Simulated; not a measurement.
SrCo2B2, a cell with some sites substituted

```yaml
crystal:
  lattice:
    - [0.00017, 4.76257, 3.03435]
    - [5.40674, 0.00047, 3.03392]
    - [0.00029, 4.76215, -3.03370]
  atoms:
    - { symbol: Co, position: [0.61233, 0.71718, 0.41821] }
    - { symbol: Co, position: [0.39062, 0.21052, 0.57849] }
    - { symbol: Co, position: [0.62950, 0.74201, 0.83600] }
    - { symbol: Co, position: [0.92895, 0.21850, 0.60802] }
    - { symbol: Sr, position: [0.99672, 0.97482, 0.99581] }
    - { symbol: Sr, position: [0.23418, 0.51233, 0.20989] }
    - { symbol: B, position: [0.35428, 0.97769, 0.29319] }
    - { symbol: B, position: [0.64818, 0.04213, 0.70097] }
    - { symbol: B, position: [0.91377, 0.48035, 0.91522] }
    - { symbol: B, position: [0.59447, 0.50964, 0.58770] }
```

The numbers come from plane-wave PAW DFT: PBE, collinear spin, 420 eV, 4×4×4 (shifted by 0.5, 0.5, 0.5 steps) k points, fermi-dirac occupations (width 0.1 eV). Nothing was relaxed.

The state carries no moments; the state need not be the lowest.

Q: What is the formation energy?

A: 0.10 eV an atom against the elements' usual phases (free molecules for gases, crystals otherwise, with no correction for O₂ or N₂), so at this geometry it isn't bound against them. Relaxing would lower it.

Q: What does the stress say?

A: The pressure is -12.1 GPa (compression positive), so with the atoms held at these fractions the cell would first shrink; the forces are large, so a full relaxation may end otherwise. The principal stresses -15.4, -11.8, -9.2 GPa differ, so its shape would change too.

Q: Which atom feels the largest force, and which way?

A: The largest is on Co1: 3.95 eV/Å, components (1.62, -1.93, 3.04). It makes 165° with the line to a nearest neighbour, B10 at 1.79 Å, pointing away from it.

Q: Metal or insulator?

A: It is a metal, with about 5.1 states/eV a cell as the mean within 0.25 eV of the Fermi level, mostly Co d (60 %) and B p (27 %).

Q: Which element gives electrons and which takes them?

A: Bader charges in e: Sr +1.37, Co -0.18 to -0.12, B -0.62 to -0.35. In the mean Sr gives up most and B takes most.

Origin: a cell with some sites substituted, so it need not be a known compound. Caveats: the k mesh is coarse if the cell is a metal; atoms or cell far from equilibrium.

Timing: the run behind this (10 atoms in its input) took 2.5 min of wall time on 2 threads (processor not recorded). The program was a development build.
